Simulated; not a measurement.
**LaSi (FeB type): how the settings move a single-point run**

How sensitive is a single-point run of LaSi (FeB type) to its settings? A reference run comes first, then four runs with altered input.

Method: reference: DFT r2SCAN, scalar-relativistic, plane waves, PAW.

2 further runs of the same task are left out: 2 that didn't finish.

**1. The structure to begin with**

It takes space group Pnma (No. 62, orthorhombic). Conventional cell: a = 8.494 Å, b = 4.010 Å, c = 6.074 Å, α = 90.00°, β = 90.00°, γ = 90.00°. La (site symmetry m) has 7 Si at 3.16 to 3.31 Å as nearest neighbours. Around Si (site symmetry m) lie 2 Si at 2.51 Å and 7 La at 3.16 to 3.31 Å.

As a file:

```
La Si
1.0
     8.49418    0.00000    0.00000
     0.00000    4.01028    0.00000
     0.00000    0.00000    6.07376
La Si
4 4
Direct
  0.82000 0.25000 0.11336
  0.32000 0.25000 0.38664
  0.18000 0.75000 0.88664
  0.68000 0.75000 0.61336
  0.96689 0.25000 0.61593
  0.46689 0.25000 0.88407
  0.03311 0.75000 0.38407
  0.53311 0.75000 0.11593
```

**2. Reference**

Contents of input.yaml:

```yaml
crystal:
  lattice:
    - [8.4941779604, 0.0, 0.0]
    - [0.0, 4.0102794965, 0.0]
    - [0.0, 0.0, 6.0737607087]
  atoms:
    - { symbol: La, position: [0.8200046519, 0.25, 0.1133621997] }
    - { symbol: La, position: [0.3200046519, 0.25, 0.3866378003] }
    - { symbol: La, position: [0.1799953481, 0.75, 0.8866378003] }
    - { symbol: La, position: [0.6799953481, 0.75, 0.6133621997] }
    - { symbol: Si, position: [-0.0331131426, 0.25, 0.6159307731] }
    - { symbol: Si, position: [0.4668868574, 0.25, 0.8840692269] }
    - { symbol: Si, position: [1.0331131426, 0.75, 0.3840692269] }
    - { symbol: Si, position: [0.5331131426, 0.75, 0.1159307731] }
basis:
  ecutwfc: 500
  ecutrho_ratio: 4
kpoints:
  mp_grid: { grid: [4, 8, 6] }
  band_path:
    path:
      - [[0.0, 0.0, 0.0], [0.5, 0.0, 0.0], [0.5, 0.5, 0.0], [0.0, 0.5, 0.0], [0.0, 0.0, 0.0], [0.0, 0.0, 0.5], [0.5, 0.0, 0.5], [0.5, 0.5, 0.5], [0.0, 0.5, 0.5], [0.0, 0.0, 0.5]]
      - [[0.5, 0.0, 0.0], [0.5, 0.0, 0.5]]
      - [[0.0, 0.5, 0.0], [0.0, 0.5, 0.5]]
      - [[0.5, 0.5, 0.0], [0.5, 0.5, 0.5]]
    npoints: 14
hamiltonian:
  xc: r2scan
scf:
  occupations: { method: gaussian, width: 0.05 }
  n_extra_bands: 31
output:
  forces: true
  stress: true
  eigenvalues: true
  populations: true
  hubbard: { sites: [{ species: La, l: f }] }
  dos: { projected: true, de: 0.02, nscf_kmesh: { grid: [6, 12, 9] } }
  bader: true
  write_density: true
  write_potential: true
  elf: true
  volumetric_format: npy
```

Command:

```sh
dft run input.yaml --threads 4 --pin off --max-ram 8192MiB --backend cpu --events-out ev --progress --plain --runs-dir out
```

**3. Variant: ecutrho_ratio 12, eigensolver.kind davidson, preconditioner kerker_dos**

Contents of input.yaml:

```yaml
crystal:
  lattice:
    - [8.4941779604, 0.0, 0.0]
    - [0.0, 4.0102794965, 0.0]
    - [0.0, 0.0, 6.0737607087]
  atoms:
    - { symbol: La, position: [0.8200046519, 0.25, 0.1133621997] }
    - { symbol: La, position: [0.3200046519, 0.25, 0.3866378003] }
    - { symbol: La, position: [0.1799953481, 0.75, 0.8866378003] }
    - { symbol: La, position: [0.6799953481, 0.75, 0.6133621997] }
    - { symbol: Si, position: [-0.0331131426, 0.25, 0.6159307731] }
    - { symbol: Si, position: [0.4668868574, 0.25, 0.8840692269] }
    - { symbol: Si, position: [1.0331131426, 0.75, 0.3840692269] }
    - { symbol: Si, position: [0.5331131426, 0.75, 0.1159307731] }
basis:
  ecutwfc: 500
  ecutrho_ratio: 12
kpoints:
  mp_grid: { grid: [4, 8, 6] }
hamiltonian:
  xc: r2scan
scf:
  occupations: { method: gaussian, width: 0.05 }
  eigensolver: { kind: davidson }
  mixing: { preconditioner: kerker_dos }
output:
  forces: true
  stress: true
```

**4. Variant: hubbard.sites [{species: La, l: f, u_eff: 6.0}], hubbard.double_counting fll, occupations.method cold, occupations.width 0.3, accuracy high**

Contents of input.yaml:

```yaml
crystal:
  lattice:
    - [8.4941779604, 0.0, 0.0]
    - [0.0, 4.0102794965, 0.0]
    - [0.0, 0.0, 6.0737607087]
  atoms:
    - { symbol: La, position: [0.8200046519, 0.25, 0.1133621997] }
    - { symbol: La, position: [0.3200046519, 0.25, 0.3866378003] }
    - { symbol: La, position: [0.1799953481, 0.75, 0.8866378003] }
    - { symbol: La, position: [0.6799953481, 0.75, 0.6133621997] }
    - { symbol: Si, position: [-0.0331131426, 0.25, 0.6159307731] }
    - { symbol: Si, position: [0.4668868574, 0.25, 0.8840692269] }
    - { symbol: Si, position: [1.0331131426, 0.75, 0.3840692269] }
    - { symbol: Si, position: [0.5331131426, 0.75, 0.1159307731] }
basis:
  ecutwfc: 500
  ecutrho_ratio: 4
kpoints:
  mp_grid: { grid: [4, 8, 6] }
hamiltonian:
  xc: r2scan
  hubbard: { sites: [{ species: La, l: f, u_eff: 6.0 }], double_counting: fll }
scf:
  occupations: { method: cold, width: 0.3 }
output:
  forces: true
  stress: true
  write_density: true
  write_potential: true
  elf: true
  volumetric_format: npy
accuracy: high
```

**5. Changing settings: xc revpbe, accuracy medium**

Contents of input.yaml:

```yaml
crystal:
  lattice:
    - [8.4941779604, 0.0, 0.0]
    - [0.0, 4.0102794965, 0.0]
    - [0.0, 0.0, 6.0737607087]
  atoms:
    - { symbol: La, position: [0.8200046519, 0.25, 0.1133621997] }
    - { symbol: La, position: [0.3200046519, 0.25, 0.3866378003] }
    - { symbol: La, position: [0.1799953481, 0.75, 0.8866378003] }
    - { symbol: La, position: [0.6799953481, 0.75, 0.6133621997] }
    - { symbol: Si, position: [-0.0331131426, 0.25, 0.6159307731] }
    - { symbol: Si, position: [0.4668868574, 0.25, 0.8840692269] }
    - { symbol: Si, position: [1.0331131426, 0.75, 0.3840692269] }
    - { symbol: Si, position: [0.5331131426, 0.75, 0.1159307731] }
basis:
  ecutwfc: 500
  ecutrho_ratio: 4
kpoints:
  mp_grid: { grid: [4, 8, 6] }
hamiltonian:
  xc: revpbe
scf:
  occupations: { method: gaussian, width: 0.05 }
output:
  forces: true
  stress: true
  write_density: true
  write_potential: true
  elf: true
  volumetric_format: npy
accuracy: medium
```

**6. Changed: hubbard.sites [{species: La, l: f, u_eff: 1.0}], hubbard.double_counting fll**

Contents of input.yaml:

```yaml
crystal:
  lattice:
    - [8.4941779604, 0.0, 0.0]
    - [0.0, 4.0102794965, 0.0]
    - [0.0, 0.0, 6.0737607087]
  atoms:
    - { symbol: La, position: [0.8200046519, 0.25, 0.1133621997] }
    - { symbol: La, position: [0.3200046519, 0.25, 0.3866378003] }
    - { symbol: La, position: [0.1799953481, 0.75, 0.8866378003] }
    - { symbol: La, position: [0.6799953481, 0.75, 0.6133621997] }
    - { symbol: Si, position: [-0.0331131426, 0.25, 0.6159307731] }
    - { symbol: Si, position: [0.4668868574, 0.25, 0.8840692269] }
    - { symbol: Si, position: [1.0331131426, 0.75, 0.3840692269] }
    - { symbol: Si, position: [0.5331131426, 0.75, 0.1159307731] }
basis:
  ecutwfc: 500
  ecutrho_ratio: 4
kpoints:
  mp_grid: { grid: [4, 8, 6] }
hamiltonian:
  xc: r2scan
  hubbard: { sites: [{ species: La, l: f, u_eff: 1.0 }], double_counting: fll }
scf:
  occupations: { method: gaussian, width: 0.05 }
output:
  forces: true
  stress: true
  write_density: true
  write_potential: true
  elf: true
  volumetric_format: npy
```

What does the calculation give? Wanted: for each run, ending; energy change; pressure; gap; force.

As calculated:

```
                                                                                                                                           run     ending                                                energy change  pressure (GPa)  gap (eV)  force (eV/Å)  cycles   time
                                                                                                                                     reference  converged                                                            0             0.0      0.00          0.01       8   31 s
                                                                     1: ecutrho_ratio 12, eigensolver.kind davidson, preconditioner kerker_dos  converged                                                 0.0 meV/atom             0.0      0.00          0.01       8    9 s
2: hubbard.sites [{species: La, l: f, u_eff: 6.0}], hubbard.double_counting fll, occupations.method cold, occupations.width 0.3, accuracy high  converged  +122.1 meV/atom (σ→0) (U changed: no physical gain or loss)             1.2      0.00          0.05      10   10 s
                                                                                                                 3: xc revpbe, accuracy medium  converged                                               not comparable             0.6      0.00          0.05       6  3.9 s
                                                               4: hubbard.sites [{species: La, l: f, u_eff: 1.0}], hubbard.double_counting fll  converged         +30.0 meV/atom (U changed: no physical gain or loss)             0.3      0.00          0.02       8  7.9 s
```

Times don't compare one to one where runs were asked for different outputs or read a saved state (see the inputs); cycles may leave out searches for a lower state.

Residual by cycle in the longest SCF loop of each run; runs are numbered as in the table. The quantity is the density residual dr2, in eV.

```
cycle  reference    run 1    run 2    run 3    run 4
    1      0.132    0.123     1.35   0.0295     1.25
    2     0.0547   0.0515    0.531  0.00865    0.484
    3     0.0017  0.00193   0.0122   4.4e-4   0.0137
    4     4.3e-4   3.5e-4   0.0017   3.4e-5  0.00166
    5     7.2e-5   4.5e-5   1.3e-4   1.7e-6   1.9e-4
    6     3.7e-6   2.1e-6   1.0e-5   8.0e-8   1.1e-5
    7     1.5e-7   3.2e-7   4.6e-7        -   4.5e-7
    8     1.5e-8   2.3e-8   2.9e-8        -   2.6e-8
    9          -        -   1.3e-9        -        -
   10          -        -  7.1e-11        -        -
```

«ecutrho_ratio 12, eigensolver.kind davidson, preconditioner kerker_dos» leaves the energy as it was. A changed U is a change of model: its shifts are not errors of convergence.

Time and hardware: 5 timed runs behind this (inputs of 8 atoms) needed 3.9 to 31 s of wall time each (median 9 s), on 4 threads of AMD EPYC 9R45 (Zen 5). For example: r2SCAN single point, 31 s. The hosts were shared, so the times are rough. The program was a development build.
